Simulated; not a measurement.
A relaxed cell of Cd5HgO6 is given with its symmetry left out. The cell was found from a structure generator's guess, not taken from experiment.

The calculation used DFT PBE, scalar-relativistic, plane waves, PAW. Cutoff 420 eV, Γ-centred mesh, Gaussian smearing, no spin polarisation.

```
Cd Hg O
1.0
     3.38659    0.00000    0.00000
    -1.69329    2.93287    0.00000
     0.00000    0.00000   16.64403
Cd Hg O
5 1 6
Direct
  0.66667 0.33333 0.67056
  0.33333 0.66667 0.32944
  0.66667 0.33333 0.16468
  0.00000 0.00000 0.00000
  0.33333 0.66667 0.83532
  0.00000 0.00000 0.50000
  0.33333 0.66667 0.59029
  0.66667 0.33333 0.40971
  0.00000 0.00000 0.24692
  0.33333 0.66667 0.08231
  0.66667 0.33333 0.91769
  0.00000 0.00000 0.75308
```

Energies over the elements count from the elements' standard structures at the same level (O₂ as a molecule), with no fitted energy shifts. The references include crystalline Hg.

Task: What space group does it have?

Result: P-3m1 (No. 164), with Cd and Hg ordered on rock salt sites. Conventional cell: a = 3.387 Å, c = 16.644 Å. Cd on a site of symmetry 3m has 6 O at 2.37–2.39 Å; Cd on a second site of symmetry 3m has 6 O at 2.39 Å; around Hg lie 6 O at 2.47 Å; around O on its first site lie 3 Cd at 2.37 Å and 3 Hg at 2.47 Å; 3 more sites not described.

Task: How far does it lie from the elements in energy?

Result: −0.86 eV/atom. It lies below the elements, which doesn't yet make it stable against other compounds or structures.

Task: Is it a metal?

Result: There is no gap on the 12×12×4 mesh, but valence and conduction bands overlap by only 0.07 eV, so at this level it is a semimetal.

The last run used a 12×12×4 mesh (in the run's order of axes) for its 12-atom cell and Gaussian smearing of 0.10 eV. These runs have no spin–orbit coupling, which can matter for Hg. Symmetry constrained the relaxation, so the result can be a saddle point.

Wall time of the runs with 12 atoms in the input, where recorded: PBE single point, 14 s; PBE cell relaxation (2 runs), 1.8 to 4.2 min each. They ran on one thread of Intel Xeon at 2.5 GHz (Skylake/Cascade Lake). Launch command: `dft run input.yaml --threads 1 --pin off --max-ram 2560MiB --backend cpu --events-out ev --progress --plain --runs-dir out`. The times give a sense of scale, and aren't a controlled comparison. The hosts were shared, and the program was a development build.
